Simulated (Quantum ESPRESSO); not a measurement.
# RuN (F-43m) in Quantum ESPRESSO: projected density of states with LDA+U

Aim: the projected density of states of RuN with LDA+U.

Everything below comes from runs of Quantum ESPRESSO 7.5. Logs are shortened: lines on timing, memory, paths and dates and some standing lists are left out, and cuts for length are marked.

**1. The crystal as given**

Symmetry: F-43m, No. 216, cubic system. The conventional cell has a = 4.895 Å, b = 4.895 Å, c = 4.895 Å, α = 90.00°, β = 90.00°, γ = 90.00°. Ru (site symmetry -43m) is surrounded by 4 N at 2.12 Å. Around N (site symmetry -43m) lie 4 Ru at 2.12 Å.

The cell comes from a database or a generator and needn't be the stable form of this composition.

**2. Projected density of states, LDA+U**

Input file pw.in:

```
&CONTROL
  calculation = 'scf'
  prefix = 'pwscf'
  outdir = './tmp'
  pseudo_dir = './pseudo'
  tprnfor = .true.
  disk_io = 'low'
/
&SYSTEM
  ibrav = 0
  nat = 2
  ntyp = 2
  ecutwfc = 45
  ecutrho = 360
  nbnd = 20
  occupations = 'smearing'
  smearing = 'gaussian'
  degauss = 0.00367493
  nosym = .true.
/
&ELECTRONS
  conv_thr = 8d-08
  electron_maxstep = 120
  mixing_beta = 0.3
  mixing_ndim = 12
  startingpot = 'file'
  mixing_fixed_ns = 5
/
ATOMIC_SPECIES
Ru   101.0700 ru_lda_v1.2.uspp.F.UPF
N     14.0070 n_lda_v1.2.uspp.F.UPF
CELL_PARAMETERS angstrom
   0.0000000000    2.4474395000    2.4474395000
   2.4474395000    0.0000000000    2.4474395000
   2.4474395000    2.4474395000    0.0000000000
ATOMIC_POSITIONS crystal
Ru     0.0000000000    0.0000000000    0.0000000000
N      0.2500000000    0.2500000000    0.2500000000
K_POINTS automatic
7 7 7 0 0 0
HUBBARD {atomic}
U Ru-4d 8.0
```

Input file nscf.in:

```
&CONTROL
  calculation = 'nscf'
  prefix = 'pwscf'
  outdir = './tmp'
  pseudo_dir = './pseudo'
  disk_io = 'low'
/
&SYSTEM
  ibrav = 0
  nat = 2
  ntyp = 2
  ecutwfc = 45
  ecutrho = 360
  nbnd = 20
  occupations = 'tetrahedra_opt'
  nosym = .true.
/
&ELECTRONS
  conv_thr = 1d-08
  electron_maxstep = 120
  mixing_beta = 0.3
  mixing_ndim = 12
  startingpot = 'file'
  mixing_fixed_ns = 5
/
ATOMIC_SPECIES
Ru   101.0700 ru_lda_v1.2.uspp.F.UPF
N     14.0070 n_lda_v1.2.uspp.F.UPF
CELL_PARAMETERS angstrom
   0.0000000000    2.4474395000    2.4474395000
   2.4474395000    0.0000000000    2.4474395000
   2.4474395000    2.4474395000    0.0000000000
ATOMIC_POSITIONS crystal
Ru     0.0000000000    0.0000000000    0.0000000000
N      0.2500000000    0.2500000000    0.2500000000
K_POINTS automatic
11 11 11 0 0 0
HUBBARD {atomic}
U Ru-4d 8.0
```

Input file projwfc.in:

```
&PROJWFC
  prefix = 'pwscf'
  outdir = './tmp'
  filpdos = 'p'
  Emin = -4
  Emax = 21
  DeltaE = 0.05
/
```

Input file start.in:

```
&CONTROL
  calculation = 'scf'
  prefix = 'pwscf'
  outdir = './tmp'
  pseudo_dir = './pseudo'
  disk_io = 'nowf'
/
&SYSTEM
  ibrav = 0
  nat = 2
  ntyp = 2
  ecutwfc = 45
  ecutrho = 360
  nbnd = 20
  occupations = 'smearing'
  smearing = 'gaussian'
  degauss = 0.00367493
  nosym = .true.
/
&ELECTRONS
  conv_thr = 8d-08
  electron_maxstep = 1
  mixing_beta = 0.3
  mixing_ndim = 12
  scf_must_converge = .false.
/
ATOMIC_SPECIES
Ru   101.0700 ru_lda_v1.2.uspp.F.UPF
N     14.0070 n_lda_v1.2.uspp.F.UPF
CELL_PARAMETERS angstrom
   0.0000000000    2.4474395000    2.4474395000
   2.4474395000    0.0000000000    2.4474395000
   2.4474395000    2.4474395000    0.0000000000
ATOMIC_POSITIONS crystal
Ru     0.0000000000    0.0000000000    0.0000000000
N      0.2500000000    0.2500000000    0.2500000000
K_POINTS automatic
7 7 7 0 0 0
HUBBARD {atomic}
U Ru-4d 8.0
```

Input file occup.txt:

```
 0.3630 -0.1074 -0.1851 -0.0155 -0.1001
-0.1074  0.4513 -0.1503  0.3374 -0.2686
-0.1851 -0.1503  0.6319 -0.2963 -0.2725
-0.0155  0.3374 -0.2963  0.3105 -0.0804
-0.1001 -0.2686 -0.2725 -0.0804  0.7433
 0.0000  0.0000  0.0000  0.0000  0.0000
 0.0000  0.0000  0.0000  0.0000  0.0000
 0.0000  0.0000  0.0000  0.0000  0.0000
 0.0000  0.0000  0.0000  0.0000  0.0000
 0.0000  0.0000  0.0000  0.0000  0.0000
```

Potentials or basis: GBRV 1.5 LDA.

The run is started by

```bash
$ OMP_NUM_THREADS=1 pw.x -in start.in > start.out
$ cp occup.txt tmp/pwscf.save/occup.txt
$ OMP_NUM_THREADS=1 pw.x -in pw.in > pw.out
$ OMP_NUM_THREADS=1 pw.x -in nscf.in > nscf.out
$ OMP_NUM_THREADS=1 projwfc.x -in projwfc.in > projwfc.out
```

start.out:

```text
This program is part of the open-source Quantum ESPRESSO suite
     for quantum simulation of materials; please cite
[... 6 lines left out ...]
     --------------------
     sticks:   dense  smooth     PW     G-vecs:    dense   smooth      PW
     Sum        1069     517    163                22995     7991    1459

     Using Slab Decomposition

     bravais-lattice index     =            0
     lattice parameter (alat)  =       6.5407  a.u.
     unit-cell volume          =     197.8620 (a.u.)^3
     number of atoms/cell      =            2
     number of atomic types    =            2
     number of electrons       =        21.00
     number of Kohn-Sham states=           20
     kinetic-energy cutoff     =      45.0000  Ry
     charge density cutoff     =     360.0000  Ry
     scf convergence threshold =      8.0E-08
     mixing beta               =       0.3000
     number of iterations used =           12  plain     mixing
     Exchange-correlation= SLA  PZ   NOGX NOGC
                           (   1   1   0   0   0   0   0)
     Hubbard projectors: atomic
     Hubbard parameters of DFT+U (Dudarev formulation) in eV:
     U(Ru-4d) =  8.0000

     Internal variables: lda_plus_u =T, lda_plus_u_kind = 0

     Internal variables: orbital_resolved =F, hub_pot_fix =F, apply_U = F

     celldm(1)=   6.540724  celldm(2)=   0.000000  celldm(3)=   0.000000
     celldm(4)=   0.000000  celldm(5)=   0.000000  celldm(6)=   0.000000

     crystal axes: (cart. coord. in units of alat)
               a(1) = (   0.000000   0.707107   0.707107 )
               a(2) = (   0.707107   0.000000   0.707107 )
               a(3) = (   0.707107   0.707107   0.000000 )

     reciprocal axes: (cart. coord. in units 2 pi/alat)
               b(1) = ( -0.707107  0.707107  0.707107 )
               b(2) = (  0.707107 -0.707107  0.707107 )
               b(3) = (  0.707107  0.707107 -0.707107 )

     PseudoPot. # 1 for Ru read from file:
     ru_lda_v1.2.uspp.F.UPF
     Pseudo is Ultrasoft + core correction, Zval = 16.0
     Generated by new atomic code, or converted to UPF format
     Using radial grid of  967 points,  6 beta functions with:
                l(1) =   0
                l(2) =   0
                l(3) =   1
                l(4) =   1
                l(5) =   2
                l(6) =   2
     Q(r) pseudized with  8 coefficients,  rinner =    1.300   1.300   1.300
                                                       1.300   1.300

     PseudoPot. # 2 for N  read from file:
     n_lda_v1.2.uspp.F.UPF
     Pseudo is Ultrasoft + core correction, Zval =  5.0
     Generated by new atomic code, or converted to UPF format
     Using radial grid of  729 points,  4 beta functions with:
                l(1) =   0
                l(2) =   0
                l(3) =   1
                l(4) =   1
     Q(r) pseudized with  8 coefficients,  rinner =    0.900   0.900   0.900

     atomic species   valence    mass     pseudopotential
     Ru               16.00   101.07000     Ru( 1.00)
     N                 5.00    14.00700     N ( 1.00)

     No symmetry found

   Cartesian axes

     site n.     atom                  positions (alat units)
         1        Ru     tau(   1) = (   0.0000000   0.0000000   0.0000000  )
         2        N      tau(   2) = (   0.3535534   0.3535534   0.3535534  )

     number of k points=   172  Gaussian smearing, width (Ry)=  0.0037

     Number of k-points >= 100: set verbosity='high' to print them.

     Dense  grid:    22995 G-vectors     FFT dimensions: (  40,  40,  40)

     Smooth grid:     7991 G-vectors     FFT dimensions: (  27,  27,  27)

     Check: negative core charge=   -0.000001

     The initial density is read from file :

     negative rho (up, down):  7.202E-02 0.000E+00
     Number of Hubbard iterations with fixed ns =  5

     STARTING HUBBARD OCCUPATIONS:

     =================== HUBBARD OCCUPATIONS ===================
     ------------------------ ATOM    1 ------------------------
     Tr[ns(  1)] =   5.00000
     eigenvalues:
      -0.000  0.000  0.500  1.000  1.000
     eigenvectors (columns):
       0.379 -0.378  0.837 -0.067  0.090
       0.701  0.052 -0.332  0.287  0.560
       0.200 -0.549 -0.234  0.502 -0.594
      -0.467 -0.678 -0.152  0.021  0.546
       0.327 -0.307 -0.334 -0.813 -0.162
     occupation matrix ns (before diag.):
       0.363 -0.107 -0.185 -0.015 -0.100
      -0.107  0.451 -0.150  0.337 -0.269
      -0.185 -0.150  0.632 -0.296 -0.273
      -0.015  0.337 -0.296  0.310 -0.080
      -0.100 -0.269 -0.273 -0.080  0.743

     Number of occupied Hubbard levels =    5.0000

     Atomic wfc used for Hubbard projectors are NOT orthogonalized

     Starting wfcs are   17 randomized atomic wfcs +    3 random wfcs

     Self-consistent Calculation

     iteration #  1     ecut=    45.00 Ry     beta= 0.30
     Davidson diagonalization with overlap
     c_bands:  1 eigenvalues not converged
     c_bands:  1 eigenvalues not converged
     ethr =  1.00E-05,  avg # of iterations = 14.1

     =================== HUBBARD OCCUPATIONS ===================
     ------------------------ ATOM    1 ------------------------
     Tr[ns(  1)] =   9.78756
     eigenvalues:
       0.971  0.973  0.980  0.985  0.985
     eigenvectors (columns):
       0.174  0.813 -0.551  0.069  0.037
      -0.283  0.398  0.557  0.615 -0.271
       0.294  0.288  0.404 -0.640 -0.508
       0.892 -0.154  0.106  0.412 -0.006
       0.088  0.273  0.461 -0.194  0.817
     occupation matrix ns (before diag.):
       0.975 -0.001 -0.002 -0.000 -0.001
      -0.001  0.980 -0.001  0.004 -0.002
      -0.002 -0.001  0.982 -0.003 -0.002
      -0.000  0.004 -0.003  0.974 -0.001
      -0.001 -0.002 -0.002 -0.001  0.983

     Number of occupied Hubbard levels =    9.7876

     RESET ns to initial values (iter <= mixing_fixed_ns)

     negative rho (up, down):  6.882E-02 0.000E+00

     total energy              =    -209.43921951 Ry
     estimated scf accuracy    <      19.11068889 Ry

     iteration #  2     ecut=    45.00 Ry     beta= 0.30
     Davidson diagonalization with overlap
     ethr =  1.00E-02,  avg # of iterations =  2.0
[... 477 lines left out ...]
     negative rho (up, down):  6.977E-02 0.000E+00

     total energy              =    -213.98846766 Ry
     estimated scf accuracy    <       0.00000065 Ry

     iteration # 55     ecut=    45.00 Ry     beta= 0.30
     Davidson diagonalization with overlap
     ethr =  3.08E-09,  avg # of iterations =  1.0

     negative rho (up, down):  6.978E-02 0.000E+00

     total energy              =    -213.98846791 Ry
     estimated scf accuracy    <       0.00000016 Ry

     iteration # 56     ecut=    45.00 Ry     beta= 0.30
     Davidson diagonalization with overlap
     ethr =  7.60E-10,  avg # of iterations =  1.0

     negative rho (up, down):  6.977E-02 0.000E+00

     End of self-consistent calculation

     =================== HUBBARD OCCUPATIONS ===================
     ------------------------ ATOM    1 ------------------------
     Tr[ns(  1)] =   7.54016
     eigenvalues:
       0.616  0.616  0.617  0.961  0.961
     eigenvectors (columns):
      -0.000  0.000 -0.000  0.813 -0.582
      -0.677  0.068  0.733 -0.000 -0.000
      -0.124  0.971 -0.204 -0.000  0.000
      -0.000 -0.000  0.000  0.582  0.813
       0.726  0.229  0.649 -0.000  0.000
     occupation matrix ns (before diag.):
       0.961 -0.000 -0.000 -0.000 -0.000
      -0.000  0.616 -0.000 -0.000  0.000
      -0.000 -0.000  0.616  0.000 -0.000
      -0.000 -0.000  0.000  0.961 -0.000
      -0.000  0.000 -0.000 -0.000  0.616

     Number of occupied Hubbard levels =    7.5402

     Number of k-points >= 100: set verbosity='high' to print the bands.

     the Fermi energy is    11.1745 ev

!    total energy              =    -213.98846821 Ry
     estimated scf accuracy    <       0.00000006 Ry
     smearing contrib. (-TS)   =      -0.00009676 Ry
     internal energy E=F+TS    =    -213.98837145 Ry

     The total energy is F=E-TS. E is the sum of the following terms:
     one-electron contribution =     -79.17634303 Ry
     hartree contribution      =      48.58084702 Ry
     xc contribution           =     -30.70219348 Ry
     ewald contribution        =    -153.15231895 Ry
     Hubbard energy            =       0.46163699 Ry

     convergence has been achieved in  56 iterations

     negative rho (up, down):  6.977E-02 0.000E+00

     Forces acting on atoms (cartesian axes, Ry/au):

     atom    1 type  1   force =    -0.00004664   -0.00000093    0.00001449
     atom    2 type  2   force =     0.00004664    0.00000093   -0.00001449

     Total force =     0.000069     Total SCF correction =     0.000201
     SCF correction compared to forces is large: reduce conv_thr to get better values

=------------------------------------------------------------------------------=
   JOB DONE.
=------------------------------------------------------------------------------=
```

Wall time 3.9 min (1 thread of Intel Xeon 6975P-C (Granite Rapids), shared host); peak memory 0.28 GiB.

Results:

| Quantity | Value |
| --- | --- |
| Free energy | -2911.4614 eV |
| Band gap on the k mesh | none (metal or under the smearing width) |

States per cell in windows of 1 eV (zero at the Fermi level; states under -8 eV left out):
```tsv
from (eV)	total	Ru#1 d wfc3	N#2 p wfc2	Ru#1 p wfc5	Ru#1 s wfc4	N#2 s wfc1	Ru#1 p wfc2
-8.0	0.33	0.18	0.11	0.01	0.02	0.00	0.00
-7.0	1.04	0.57	0.36	0.07	0.02	0.00	0.00
-6.0	1.94	1.05	0.80	0.04	0.03	0.00	0.00
-5.0	1.89	0.74	0.93	0.12	0.09	0.00	0.01
-4.0	1.44	0.85	0.48	0.06	0.03	0.00	0.00
-3.0	2.76	2.27	0.38	0.08	0.02	0.00	0.00
-2.0	0.53	0.37	0.12	0.03	0.01	0.00	0.00
-1.0	0.98	0.55	0.27	0.12	0.03	0.01	0.00
0.0	0.58	0.35	0.15	0.06	0.01	0.01	0.00
1.0	1.82	1.19	0.43	0.13	0.01	0.05	0.00
2.0	2.00	1.05	0.70	0.13	0.04	0.06	0.00
3.0	0.75	0.35	0.33	0.03	0.02	0.02	0.00
4.0	0.19	0.02	0.04	0.04	0.05	0.04	0.00
5.0	0.26	0.02	0.04	0.07	0.07	0.05	0.00
6.0	0.41	0.02	0.05	0.13	0.12	0.08	0.00
7.0	0.46	0.03	0.05	0.16	0.12	0.07	0.00
```

Eigenvalues of the final occupation matrices:
| site | spin | trace | eigenvalues |
| --- | --- | --- | --- |
| Ru 1 4d | each | 3.77 | 0.62 0.62 0.62 0.96 0.96 |

Caveat: the k mesh is coarse; U without spin polarisation on a metal has little footing.
